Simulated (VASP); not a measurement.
# From VASP inputs to the unnamed code: GaP (strained zincblende)

INCAR

```
PREC = Accurate
LWAVE = .FALSE.
NELM = 120
GGA = PE
LREAL = .FALSE.
LASPH = .TRUE.
EDIFF = 1E-7
ENCUT = 520
ISIF = 2
IBRION = -1
SIGMA = 0.02
NBANDS = 16
NSW = 0
LELF = .TRUE.
LCHARG = .TRUE.
ISMEAR = -1
```

KPOINTS

```
KPOINTS created by Atomic Simulation Environment
0
Gamma
8 8 8
0 0 0
```

KPOINTS_OPT

```
special points
7
Reciprocal
0.0000000000 0.0000000000 0.0000000000 1
-0.5000000000 -0.5000000000 0.0000000000 1
-0.3750000000 -0.3750000000 0.2500000000 1
-0.3750000000 0.0000000000 0.3750000000 1
0.0000000000 0.0000000000 0.5000000000 1
-0.5000000000 -0.2500000000 0.2500000000 1
0.0000000000 0.4322920000 0.4322920000 1
```

POSCAR

```
Ga P
 1.0000000000000000
    -0.0272539929000000    2.6981453016999999    2.6981453016999999
     2.6981453016999999   -0.0272539929000000    2.6981453016999999
     2.6981453016999999    2.6981453016999999   -0.0272539929000000
 Ga  P
   1   1
Cartesian
 -0.0038521685336809 -0.0038521685336809 -0.0038521685336809
  1.3461113211586810  1.3461113211586810  1.3461113211586806
```

VASP ran with the recommended PBE PAW datasets (18 valence electrons in the cell).

Q: Write an unnamed-code input for this cell and level of theory.

A: 

```yaml
crystal:
  lattice:
    - [-0.0272539929, 2.6981453017, 2.6981453017]
    - [2.6981453017, -0.0272539929, 2.6981453017]
    - [2.6981453017, 2.6981453017, -0.0272539929]
  atoms:
    - { symbol: Ga, position: [-0.0007174785, -0.0007174785, -0.0007174785] }
    - { symbol: P, position: [0.2507174785, 0.2507174785, 0.2507174785] }
kpoints:
  mp_grid: { grid: [8, 8, 8] }
  band_path:
    path:
      - [0.0, 0.0, 0.0]
      - [-0.5, -0.5, 0.0]
      - [-0.375, -0.375, 0.25]
      - [-0.375, 0.0, 0.375]
      - [0.0, 0.0, 0.5]
      - [-0.5, -0.25, 0.25]
      - [0.0, 0.432292, 0.432292]
    npoints: 1
hamiltonian:
  xc: pbe
scf:
  occupations: { method: fermi_dirac, width: 0.02 }
  n_extra_bands: 4
output:
  forces: true
  stress: true
  eigenvalues: true
```

Other inputs would serve too.

```
                              VASP  unnamed
gap between bands v and c  1.48 eV  1.48 eV
         least direct gap  1.86 eV  1.86 eV
                 pressure  3.8 GPa  3.9 GPa
```

The two codes use different PAW datasets and cutoffs. VASP's cell holds 18 valence electrons and the unnamed code's 18. The unnamed code's stress includes a Pulay correction; VASP's doesn't.

The PBE single point behind this (2 atoms in its input) took 41 s of wall time on one MPI rank of Intel Xeon Platinum 8488C. Command: `mpirun -np 1 vasp_std`. The host was shared with other jobs, which can slow a run.
